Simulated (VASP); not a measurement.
# Gap of CsPbBr3, level by level, part 3 of 5

Wanted: bands and gap of CsPbBr3 from one functional after another. LASPH is on for some levels and off for others; the table marks which. The start is a computed cell from the Materials Project.

VASP 6.6.1, plane waves and PAW; the level of theory is named at each step.

So far, least gap on mesh and path (eV): step 2 (bands, level LDA, k 3×3×3) 1.66; step 3 (bands, level PBEsol, k 3×3×3) 1.75; step 4 (bands, level r2SCAN, k 3×3×3) 2.23.

### 5. Bands with TB-mBJ, k 3×3×3

This step: TB-mBJ; plane waves and PAW (Cs_sv, Pb_d, Br) (VASP 6.6.1).

TB-mBJ is a local potential fitted to gaps: it costs far less than a hybrid but gives no energy.

Contents of INCAR:

```
SYSTEM = CsPbBr3
PREC = Accurate
ENCUT = 400
EDIFF = 1E-06
NELM = 150
ISMEAR = 0
SIGMA = 0.02
LREAL = .FALSE.
ALGO = Normal
METAGGA = MBJ
LASPH = .TRUE.
NBANDS = 68
LORBIT = 11
LWAVE = .FALSE.
LCHARG = .FALSE.
KPAR = 2
NCORE = 4
```

Contents of POSCAR:

```
CsPbBr3
1.0
   -4.0990709350      4.0990709350      6.0429128800
    4.0990709350     -4.0990709350      6.0429128800
    4.0990709350      4.0990709350     -6.0429128800
Cs Pb Br
2 2 6
Direct
    0.7500000000      0.2500000000      0.5000000000
    0.2500000000      0.7500000000      0.5000000000
    0.0000000000      0.0000000000      0.0000000000
    0.5000000000      0.5000000000      0.0000000000
    0.2500000000      0.2500000000      0.0000000000
    0.7500000000      0.7500000000      0.0000000000
    0.6845199200      0.1845199200      0.8690398400
    0.3154800800      0.8154800800      0.1309601600
    0.1845199200      0.3154800800      0.5000000000
    0.8154800800      0.6845199200      0.5000000000
```

Contents of KPOINTS:

```
Automatic mesh
0
Gamma
3 3 3
0 0 0
```

Contents of KPOINTS_OPT:

```
Line mode
12
Line-mode
Reciprocal
  0.00000000   0.00000000   0.00000000 GAMMA
  0.50000000  -0.50000000   0.00000000 X

  0.50000000  -0.50000000   0.00000000 X
  0.50000000  -0.50000000   0.23006376 Y

  0.50000000  -0.50000000   0.23006376 Y
  0.36503188  -0.36503188   0.36503188 S

  0.36503188  -0.36503188   0.36503188 S
  0.00000000   0.00000000   0.00000000 GAMMA

  0.00000000   0.00000000   0.00000000 GAMMA
  0.50000000   0.50000000  -0.50000000 Z

  0.50000000   0.50000000  -0.50000000 Z
  0.63496812   0.36503188  -0.36503188 S1

  0.63496812   0.36503188  -0.36503188 S1
  0.50000000   0.00000000   0.00000000 N

  0.50000000   0.00000000   0.00000000 N
  0.75000000  -0.25000000  -0.25000000 P

  0.75000000  -0.25000000  -0.25000000 P
  0.76993624   0.23006376  -0.50000000 Y1

  0.76993624   0.23006376  -0.50000000 Y1
  0.50000000   0.50000000  -0.50000000 Z

  0.50000000  -0.50000000   0.00000000 X
  0.75000000  -0.25000000  -0.25000000 P
```

The projector-augmented-wave data sets are Cs_sv, Pb_d and Br (PBE family, release 64).

Launch:

```bash
$ mpirun -np 8 vasp_std
```

The program printed:

```text
[... set-up lines as in an earlier step ...]
 entering main loop
       N       E                     dE             d eps       ncg     rms          rms(c)
DAV:   1     0.459732388367E+04    0.45973E+04   -0.31213E+04   816   0.926E+02
DAV:   2     0.393428840666E+04   -0.66304E+03   -0.62333E+03   960   0.255E+02
DAV:   3     0.384095704932E+04   -0.93331E+02   -0.92249E+02  1072   0.118E+02
DAV:   4     0.383701471827E+04   -0.39423E+01   -0.39295E+01  1000   0.306E+01
[...]
DAV:   8     0.383764638026E+04    0.17289E+01   -0.13355E+00   860   0.425E+00    0.246E+01
DAV:   9     0.383924216107E+04    0.15958E+01   -0.10810E+00   904   0.452E+00    0.288E+01
DAV:  10     0.383918453106E+04   -0.57630E-01   -0.71224E-02  1076   0.140E+00    0.297E+01
[... 130 further cycles ...]
DAV: 141     0.382339495160E+04    0.12254E+02   -0.37483E+01   916   0.236E+01    0.164E+02
DAV: 142     0.382171706893E+04   -0.16779E+01   -0.14572E+01   900   0.161E+01    0.169E+02
DAV: 143     0.382417457482E+04    0.24575E+01   -0.89639E+00   852   0.782E+00    0.171E+02
DAV: 144     0.382369543307E+04   -0.47914E+00   -0.54048E+00   828   0.798E+00    0.172E+02
[...]
DAV: 148     0.382401787585E+04   -0.18245E+00   -0.16893E+00   828   0.288E+00    0.177E+02
DAV: 149     0.382457090554E+04    0.55303E+00   -0.83452E-01   904   0.284E+00    0.176E+02
DAV: 150     0.382407605141E+04   -0.49485E+00   -0.69941E-01   844   0.263E+00
 -----------------------------------------------------------------------------
|                                                                             |
|           W    W    AA    RRRRR   N    N  II  N    N   GGGG   !!!           |
|           W    W   A  A   R    R  NN   N  II  NN   N  G    G  !!!           |
|           W    W  A    A  R    R  N N  N  II  N N  N  G       !!!           |
|           W WW W  AAAAAA  RRRRR   N  N N  II  N  N N  G  GGG   !            |
|           WW  WW  A    A  R   R   N   NN  II  N   NN  G    G                |
|           W    W  A    A  R    R  N    N  II  N    N   GGGG   !!!           |
|                                                                             |
|     The electronic self-consistency was not achieved in the given           |
|     number of steps (NELM). The forces and other quantities evaluated       |
|     might not be reliable so examine the results carefully. If you find     |
|     spurious results, we suggest increasing NELM, if you were close to      |
|     convergence or switching to a different ALGO or adjusting the           |
|     density mixing parameters otherwise.                                    |
|                                                                             |
 -----------------------------------------------------------------------------

   1 F= 0.38240761E+04 E0= 0.38240761E+04  d E =-.115370E-32
 Start KPOINTS_OPT (optional k-point list driver)
k-point batch [1-6\132]
       N       E                     dE             ncg
DAV:   1     0.179206262070E+04   -0.68409E+02      824
DAV:   2    -0.231870135851E+04   -0.41108E+04      956
DAV:   3    -0.286607693323E+04   -0.54738E+03     1016
DAV:   4    -0.289226048924E+04   -0.26184E+02     1120
[...]
DAV:   8    -0.289352856641E+04   -0.38669E-04     1272
DAV:   9    -0.289352856905E+04   -0.26387E-05      936
DAV:  10    -0.289352856927E+04   -0.21958E-06      636
[...]
k-point batch [127-132\132]
       N       E                     dE             ncg
DAV:   1     0.176874281071E+04   -0.66572E+04      816
DAV:   2    -0.234126256687E+04   -0.41100E+04      932
DAV:   3    -0.287463402413E+04   -0.53337E+03     1056
DAV:   4    -0.289978603572E+04   -0.25152E+02     1120
[...]
DAV:   8    -0.290111928143E+04   -0.40745E-04     1260
DAV:   9    -0.290111928359E+04   -0.21556E-05      872
DAV:  10    -0.290111928381E+04   -0.21824E-06      740
```

Wall time 7.2 min (8 MPI ranks of Intel Xeon Platinum 8488C (Sapphire Rapids), shared host); peak memory 2.5 GiB.

OUTCAR, selected parts (step 5):

```text
 k-point     1 :       0.0000    0.0000    0.0000
  band No.  band energies     occupation
    ...
     40       1.7985      2.00000
     41       1.8305      2.00000
     42       1.8308      2.00000
     43       1.9910      2.00000
     44       3.7433      2.00000
     45       6.6107      0.00000
     46       7.0166      0.00000
     47       7.0263      0.00000
     48       8.9125      0.00000
     49       9.6835      0.00000
    ...

  Total      121.3667211    121.3667211    131.1880882      0.0000000     -0.0000000      0.0000000
  in kB      478.7767024    478.7767024    517.5207806      0.0000000     -0.0000000      0.0000000
  external PRESSURE =     491.6913951 kB  Pullay stress =       0.0000000 kB

 POSITION                                       TOTAL-FORCE (eV/Angst)
 -----------------------------------------------------------------------------------
      0.00000      4.09907      3.02146        -0.000000      0.000000      0.000000
      4.09907      0.00000      3.02146        -0.000000      0.000000      0.000000
      0.00000      0.00000      0.00000        -0.000000      0.000000      0.000000
      0.00000      0.00000      6.04291        -0.000000      0.000000      0.000000
      0.00000      0.00000      3.02146        -0.000000      0.000000      0.000000
      0.00000      0.00000      9.06437        -0.000000     -0.000000      0.000000
      1.51272      5.61179      0.00000       -13.606607    -13.606607     -0.000000
      2.58635     -1.51272      6.04291        13.606607     13.606607      0.000000
      2.58635      1.51272      0.00000        13.606607    -13.606607      0.000000
      1.51272      2.58635      6.04291       -13.606607     13.606607      0.000000
 -----------------------------------------------------------------------------------
    total drift:                               -0.000000      0.000000     -0.000000

  FREE ENERGIE OF THE ION-ELECTRON SYSTEM (eV)
  ---------------------------------------------------
  free  energy   TOTEN  =      3824.0760514081 eV

  energy  without entropy=     3824.0760514081  energy(sigma->0) =     3824.07605141

[... 9 parts as in an earlier step ...]

[... 10 further parts left out ...]
[key lines of the parts left out:]
E-fermi :   3.9083
```

The electronic loop ended without reaching EDIFF, so its numbers are not used.

### 6. Bands with AM05, k 3×3×3

This step: AM05; plane waves and PAW (Cs_sv, Pb_d, Br) (VASP 6.6.1).

AM05 is built from the electron gas and the surface model, and does well on lattice constants.

Changes to INCAR since step 5:

```diff
@@ -4,3 +4,3 @@
 EDIFF = 1E-06
-NELM = 150
+NELM = 100
 ISMEAR = 0
@@ -9,4 +9,3 @@
 ALGO = Normal
-METAGGA = MBJ
-LASPH = .TRUE.
+GGA = AM
 NBANDS = 68
```

POSCAR is that of step 5.

KPOINTS is that of step 5.

KPOINTS_OPT is that of step 5.

Launch:

```bash
$ mpirun -np 8 vasp_std
```

The program printed:

```text
[... set-up lines as in an earlier step ...]
 entering main loop
       N       E                     dE             d eps       ncg     rms          rms(c)
DAV:   1     0.725667780890E+03    0.72567E+03   -0.31172E+04   816   0.925E+02
DAV:   2     0.657171239442E+02   -0.65995E+03   -0.62121E+03   944   0.255E+02
DAV:   3    -0.290036717718E+02   -0.94721E+02   -0.93751E+02  1080   0.119E+02
DAV:   4    -0.328568761809E+02   -0.38532E+01   -0.38419E+01   968   0.301E+01
[...]
DAV:  13    -0.317873368500E+02   -0.74865E-05   -0.11287E-05   864   0.107E-02    0.282E-03
DAV:  14    -0.317873380116E+02   -0.11616E-05   -0.10616E-06   808   0.543E-03    0.153E-03
DAV:  15    -0.317873383498E+02   -0.33823E-06   -0.39745E-07   612   0.268E-03
   1 F= -.31787338E+02 E0= -.31787338E+02  d E =-.256918E-24
 Start KPOINTS_OPT (optional k-point list driver)
k-point batch [1-6\132]
       N       E                     dE             ncg
DAV:   1     0.248929768231E+03   -0.16115E+04      816
DAV:   2    -0.365291370716E+04   -0.39018E+04      932
DAV:   3    -0.421365565045E+04   -0.56074E+03     1032
DAV:   4    -0.423911840903E+04   -0.25463E+02      960
DAV:   5    -0.424021536650E+04   -0.10970E+01     1112
DAV:   6    -0.424026544568E+04   -0.50079E-01     1104
DAV:   7    -0.424026735761E+04   -0.19119E-02     1176
DAV:   8    -0.424026736908E+04   -0.11468E-04     1088
DAV:   9    -0.424026736922E+04   -0.13838E-06      712
[...]
k-point batch [127-132\132]
       N       E                     dE             ncg
DAV:   1     0.213403317235E+03   -0.82125E+04      816
DAV:   2    -0.368540610918E+04   -0.38988E+04      916
DAV:   3    -0.422924945046E+04   -0.54384E+03     1072
DAV:   4    -0.425363687363E+04   -0.24387E+02     1000
DAV:   5    -0.425464341729E+04   -0.10065E+01     1108
DAV:   6    -0.425468502465E+04   -0.41607E-01     1176
DAV:   7    -0.425468597706E+04   -0.95241E-03     1136
DAV:   8    -0.425468598578E+04   -0.87256E-05     1152
DAV:   9    -0.425468598588E+04   -0.98426E-07      656
```

Run time: 3 min. Hardware: 8 MPI ranks; peak memory 2.4 GiB.

From OUTCAR (step 6):

```text
  Total        0.0296760      0.0296760     -0.4222838      0.0000000      0.0000000      0.0000000
  in kB        0.1170682      0.1170682     -1.6658575      0.0000000      0.0000000      0.0000000
  external PRESSURE =      -0.4772403 kB  Pullay stress =       0.0000000 kB

 POSITION                                       TOTAL-FORCE (eV/Angst)
 -----------------------------------------------------------------------------------
      0.00000      4.09907      3.02146        -0.000000      0.000000      0.000000
      4.09907      0.00000      3.02146        -0.000000      0.000000      0.000000
      0.00000      0.00000      0.00000        -0.000000      0.000000      0.000000
      0.00000      0.00000      6.04291        -0.000000      0.000000      0.000000
      0.00000      0.00000      3.02146        -0.000000      0.000000      0.000000
      0.00000      0.00000      9.06437        -0.000000      0.000000      0.000000
      1.51272      5.61179      0.00000         0.023001      0.023001      0.000000
      2.58635     -1.51272      6.04291        -0.023001     -0.023001     -0.000000
      2.58635      1.51272      0.00000        -0.023001      0.023001     -0.000000
      1.51272      2.58635      6.04291         0.023001     -0.023001     -0.000000
 -----------------------------------------------------------------------------------
    total drift:                               -0.000000     -0.000000      0.000000

  FREE ENERGIE OF THE ION-ELECTRON SYSTEM (eV)
  ---------------------------------------------------
  free  energy   TOTEN  =       -31.7873383498 eV

  energy  without entropy=      -31.7873383498  energy(sigma->0) =      -31.78733835

[... 2 parts as in an earlier step ...]

[... 1 further part left out ...]
[key lines of the parts left out:]
E-fermi :   0.8641
```

Electronic bands along the path, in eV, zero at the valence-band top; v1 is the highest filled band, c1 the lowest empty one:

```
          point     v4     v3     v2     v1    c1    c2    c3    c4
              Γ  -1.41  -1.31  -1.31   0.00  1.82  2.16  2.16  3.81
0.55 of the way  -1.47  -1.30  -1.29  -0.48  2.06  2.32  3.71  3.91
              X  -1.51  -1.30  -1.22  -0.62  2.24  2.41  2.85  4.84
0.45 of the way  -1.55  -1.32  -1.18  -0.73  2.28  2.61  2.94  4.76
              Y  -1.49  -1.42  -1.05  -0.87  2.42  2.61  3.75  3.99
0.45 of the way  -1.48  -1.47  -0.98  -0.91  2.48  2.67  3.51  4.22
              S  -1.49  -1.47  -0.95  -0.92  2.51  2.95  3.06  4.67
0.55 of the way  -1.45  -1.35  -1.26  -0.53  2.03  2.87  3.03  4.25
              Γ  -1.41  -1.31  -1.31   0.00  1.82  2.16  2.16  3.81
0.45 of the way  -1.40  -1.40  -1.28  -0.40  2.29  2.29  3.24  4.06
              Z  -1.46  -1.46  -1.01  -0.54  2.47  2.47  2.66  4.89
0.45 of the way  -1.47  -1.45  -0.98  -0.65  2.58  2.61  2.62  4.93
             S1  -1.49  -1.47  -0.95  -0.92  2.51  2.95  3.06  4.67
0.55 of the way  -1.52  -1.46  -1.15  -1.04  2.92  3.37  3.50  4.14
              N  -1.47  -1.47  -1.16  -1.16  3.67  3.67  3.80  3.80
0.55 of the way  -1.42  -1.42  -1.16  -1.16  2.94  2.94  3.76  3.76
              P  -1.46  -1.46  -1.06  -1.06  2.63  2.63  3.77  3.77
0.55 of the way  -1.53  -1.35  -1.15  -0.93  2.64  2.71  3.02  4.66
             Y1  -1.49  -1.42  -1.05  -0.87  2.42  2.61  3.75  3.99
0.45 of the way  -1.47  -1.46  -0.95  -0.79  2.52  2.57  3.05  4.70
              Z  -1.46  -1.46  -1.01  -0.54  2.47  2.47  2.66  4.89
      jump to X  -1.51  -1.30  -1.22  -0.62  2.24  2.41  2.85  4.84
0.45 of the way  -1.52  -1.33  -1.19  -0.80  2.46  2.66  2.79  4.84
              P  -1.46  -1.46  -1.06  -1.06  2.63  2.63  3.77  3.77
```

Of the projections kept (Cs, Pb, Br), the largest for each band there; the rest of the weight can lie on other orbitals:

```
point       v4       v3       v2       v1       c1       c2       c3       c4
    Γ  Br 0.97  Br 1.00  Br 1.00  Br 0.69  Pb 0.83  Pb 0.76  Pb 0.76  Br 0.51
    X  Br 0.98  Br 0.99  Br 0.82  Br 0.73  Pb 0.77  Pb 0.75  Pb 0.72  Pb 0.52
    Y  Br 0.99  Br 0.99  Br 0.79  Br 0.79  Pb 0.76  Pb 0.74  Pb 0.62  Pb 0.60
    S  Br 0.97  Br 0.95  Br 0.77  Br 0.82  Pb 0.75  Pb 0.69  Pb 0.67  Pb 0.55
    Γ  Br 0.97  Br 1.00  Br 1.00  Br 0.69  Pb 0.83  Pb 0.76  Pb 0.76  Br 0.51
    Z  Br 0.98  Br 0.98  Br 0.83  Br 0.75  Pb 0.75  Pb 0.75  Pb 0.75  Cs 0.49
```

The gap is 1.82 eV, direct at Γ. Against LDA that is +0.16 eV; the cost is about the same.

### 7. Starting orbitals for the hybrid

This step: PBEsol; plane waves and PAW (Cs_sv, Pb_d, Br) (VASP 6.6.1).

A hybrid converges badly from random orbitals, so a cheap semilocal run writes a WAVECAR on the same mesh first.

Contents of INCAR:

```
SYSTEM = CsPbBr3
PREC = Accurate
ENCUT = 400
EDIFF = 1E-05
NELM = 100
ISMEAR = 0
SIGMA = 0.02
LREAL = .FALSE.
ALGO = Normal
GGA = PS
NBANDS = 54
LORBIT = 11
LWAVE = .TRUE.
LCHARG = .FALSE.
KPAR = 2
NCORE = 4
```

POSCAR is that of step 6.

KPOINTS is that of step 6.

Launch:

```bash
$ mpirun -np 8 vasp_std
```

The program printed:

```text
[... set-up lines as in an earlier step ...]
 entering main loop
       N       E                     dE             d eps       ncg     rms          rms(c)
DAV:   1     0.742337959263E+03    0.74234E+03   -0.32124E+04   648   0.117E+03
DAV:   2     0.634228397464E+02   -0.67892E+03   -0.65761E+03   814   0.307E+02
DAV:   3    -0.314107082650E+02   -0.94834E+02   -0.94445E+02   816   0.138E+02
DAV:   4    -0.347893923746E+02   -0.33787E+01   -0.33701E+01   816   0.343E+01
DAV:   5    -0.349325536598E+02   -0.14316E+00   -0.14311E+00   828   0.596E+00    0.570E+00
DAV:   6    -0.338069536074E+02    0.11256E+01   -0.18335E+00   946   0.106E+01    0.327E+00
DAV:   7    -0.337174155229E+02    0.89538E-01   -0.10076E+00   978   0.421E+00    0.128E+00
DAV:   8    -0.337322312013E+02   -0.14816E-01   -0.12800E-01   858   0.207E+00    0.336E-01
DAV:   9    -0.337336244843E+02   -0.13933E-02   -0.17377E-02   978   0.757E-01    0.118E-01
DAV:  10    -0.337342492316E+02   -0.62475E-03   -0.19952E-03   762   0.167E-01    0.677E-02
DAV:  11    -0.337347143163E+02   -0.46508E-03   -0.53846E-04   890   0.119E-01    0.142E-02
DAV:  12    -0.337347340548E+02   -0.19739E-04   -0.38550E-05   698   0.279E-02    0.102E-02
DAV:  13    -0.337347387593E+02   -0.47044E-05   -0.77464E-06   444   0.136E-02
   1 F= -.33734739E+02 E0= -.33734739E+02  d E =-.127661E-17
 writing wavefunctions
```

It took 12 s on 8 MPI ranks; peak memory 2 GiB.

Parts of OUTCAR (step 7):

```text
   k-points           NKPTS =      6   k-points in BZ     NKDIM =      6   number of bands    NBANDS=     54

   NELECT =      88.0000    total number of electrons

 E-fermi :   0.7609

 k-point     1 :       0.0000    0.0000    0.0000
  band No.  band energies     occupation
    ...
     40      -0.8462      2.00000
     41      -0.7827      2.00000
     42      -0.6756      2.00000
     43      -0.6756      2.00000
     44       0.6453      2.00000
     45       2.3911      0.00000
     46       2.7352      0.00000
     47       2.7352      0.00000
     48       4.2459      0.00000
     49       5.2566      0.00000
    ...

  Total       -1.7338421     -1.7338421     -2.2785182      0.0000000      0.0000000      0.0000000
  in kB       -6.8397928     -6.8397928     -8.9884724      0.0000000      0.0000000      0.0000000
  external PRESSURE =      -7.5560193 kB  Pullay stress =       0.0000000 kB

 POSITION                                       TOTAL-FORCE (eV/Angst)
 -----------------------------------------------------------------------------------
      0.00000      4.09907      3.02146        -0.000000      0.000000      0.000000
      4.09907      0.00000      3.02146        -0.000000      0.000000      0.000000
      0.00000      0.00000      0.00000        -0.000000      0.000000      0.000000
      0.00000      0.00000      6.04291        -0.000000     -0.000000      0.000000
      0.00000      0.00000      3.02146        -0.000000     -0.000000      0.000000
      0.00000      0.00000      9.06437        -0.000000     -0.000000      0.000000
      1.51272      5.61179      0.00000         0.016003      0.016003     -0.000000
      2.58635     -1.51272      6.04291        -0.016003     -0.016003     -0.000000
      2.58635      1.51272      0.00000        -0.016003      0.016003      0.000000
      1.51272      2.58635      6.04291         0.016003     -0.016003      0.000000
 -----------------------------------------------------------------------------------
    total drift:                               -0.000000     -0.000000      0.000000

  FREE ENERGIE OF THE ION-ELECTRON SYSTEM (eV)
  ---------------------------------------------------
  free  energy   TOTEN  =       -33.7347387593 eV

  energy  without entropy=      -33.7347387593  energy(sigma->0) =      -33.73473876

[... 9 parts as in an earlier step ...]

[... 7 further parts left out ...]
```

The gap is read on the k-mesh alone, so it is an upper bound where the band edges lie off the mesh.

This step gave:

```
SCF cycles                     : 13
bands                          : 54
free energy (TOTEN)            : -33.73 eV
Fermi energy                   : 0.7609 eV
pressure                       : -0.7556 GPa
gap on the k-mesh              : 1.746 eV
least direct gap on the k-mesh : 1.746 eV
```

[end of part 3 of 5]

[Lines on the potential files, build, host, timing and source positions are cut from VASP's logs without a mark.]

[Logs are printed without paths, hosts, clocks, repeated set-up lines and the standing remarks that a program may print on its own settings, such as how far it seeks lower states.]

[Hosts, paths, dates, database ids (printed as entryN), source tags and the programs' standing remarks are cut or masked in the printed files.]

[A measured line is paired with the nearest computed mode of its activity, which favours agreement.]

[In band tables of VASP the shares of atoms and orbitals are scaled to a sum of 1 inside the atoms' spheres.]
